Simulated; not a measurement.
Computed with DFT PBE, scalar-relativistic, plane waves, PAW. All cells share a 420 eV cutoff and Γ-centred k meshes spaced at most about 0.3 Å⁻¹ (about 0.25 or finer for metals, 2π included). No spin polarisation.

All energies are static (0 K, no zero-point motion).

Compare these two cells of ZrH4, each relaxed at this level.

1.

```yaml
crystal:
  lattice:
    - [1.93980, -5.56075, 0.00000]
    - [1.93980, 5.56075, 0.00000]
    - [0.00000, 0.00000, 3.44479]
  atoms:
    - { symbol: Zr, position: [0.64374, 0.35626, 0.75000] }
    - { symbol: Zr, position: [0.35626, 0.64374, 0.25000] }
    - { symbol: H, position: [0.08968, 0.91032, 0.75000] }
    - { symbol: H, position: [0.45651, 0.54349, 0.75000] }
    - { symbol: H, position: [0.44434, 0.04998, 0.25000] }
    - { symbol: H, position: [0.95002, 0.55566, 0.25000] }
    - { symbol: H, position: [0.04998, 0.44434, 0.75000] }
    - { symbol: H, position: [0.55566, 0.95002, 0.75000] }
    - { symbol: H, position: [0.54349, 0.45651, 0.25000] }
    - { symbol: H, position: [0.91032, 0.08968, 0.25000] }
```

2.

```yaml
crystal:
  lattice:
    - [3.35840, 0.00000, 0.00000]
    - [-1.67920, 2.90846, 0.00000]
    - [0.00000, 0.00000, 4.11112]
  atoms:
    - { symbol: Zr, position: [0.00000, 0.00000, 0.50000] }
    - { symbol: H, position: [0.33333, 0.66667, 0.73053] }
    - { symbol: H, position: [0.33333, 0.66667, 0.26947] }
    - { symbol: H, position: [0.00000, 0.00000, 0.00000] }
    - { symbol: H, position: [0.66667, 0.33333, 0.50000] }
```

Task: Which would you expect to be lower, and how large is the difference?

Result: Cell 1 is lower, by 87 meV/atom. Cell 1 has space group Cmcm (No. 63), 7.4 Å³/atom and no gap on its mesh; cell 2 has space group P-6m2 (No. 187), 8.0 Å³/atom and no gap. The denser one is the lower, and pressure would at first widen the difference. In cell 1, around Zr lie 11 H at 2.01–2.08 Å; H on a site of symmetry m2m has 2 Zr at 2.03 Å and 14 H at 2.31–2.64 Å; H on a second site of symmetry m2m is surrounded by 4 H at 1.97–1.98 Å, 3 Zr at 2.05–2.08 Å, 2 H at 2.44 Å and 4 H at 2.64 Å; 1 more site not described. In cell 2, Zr has 3 H at 1.94 Å and 8 H at 2.06–2.16 Å; around H on a site of symmetry 3m lie 1 H at 1.90 Å, 7 H at 2.16–2.23 Å and 3 Zr at 2.16 Å; H on a site of symmetry -6m2 has 2 Zr at 2.06 Å and 6 H at 2.23 Å; 1 more site not described. Both come from invented guesses.

With hydrogen, zero-point motion can shift such differences by 10 meV/atom or more. Cells relaxed within their symmetry can be saddle points.
